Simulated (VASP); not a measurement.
A run of VASP 6.6.1:

INCAR

```
SYSTEM = Si2Ni
  PREC = Accurate
  ENCUT = 520
  EDIFF = 1E-6
  ISMEAR = 1
  SIGMA = 0.1
  LREAL = .False.
  LASPH = .True.
  NELM = 120
  ALGO = Normal
  ISIF = 2
  LWAVE = .False.
  LCHARG = .True.
  LDIPOL = .True.
  IDIPOL = 3
  DIPOL = 0.5 0.5 0.500
  GGA = PE
  LVHAR = .True.
  LVACPOTAV = .True.
  KPAR = 2
```

KPOINTS

```
regular mesh
0
Gamma
  10 10 1
  0 0 0
```

POSCAR

```
Si2Ni                                   
1.0
    3.8668983000      0.0000000000      0.0000000000
   -1.9334491000      3.3488322000      0.0000000000
    0.0000000000      0.0000000000     29.9752887400
  Si              Ni            
     4     2
Direct
     0.0000000000000000    0.0000000000000000    0.4265279390872672
     0.3333340000000007    0.6666659999999993    0.4722364153544547
     0.6666669999999968    0.3333330000000032    0.5277669546455472
     0.0000000000000000    0.0000000000000000    0.5734720609127328
     0.6666669999999968    0.3333330000000032    0.4492544214334477
     0.3333340000000007    0.6666659999999993    0.5507422085665507
```

Potentials or basis: VASP PAW PBE potentials, release 64 (Si, Ni).

Launch:

```console
$ cat potpaw_PBE.64/Si/POTCAR potpaw_PBE.64/Ni/POTCAR > POTCAR
$ mpirun -np 2 vasp_std > vasp.out
```

Hardware: 2 MPI ranks on Intel(R) Xeon(R) 6975P-C (Granite Rapids), with other jobs on the host.

Problem. How long does it take, and how much memory?

Solution. Run time: 110 s on 2 MPI ranks on Intel(R) Xeon(R) 6975P-C (Granite Rapids), on a shared host, peak memory 0.51 GiB a rank. Counts: scf iterations 26, k points 14.
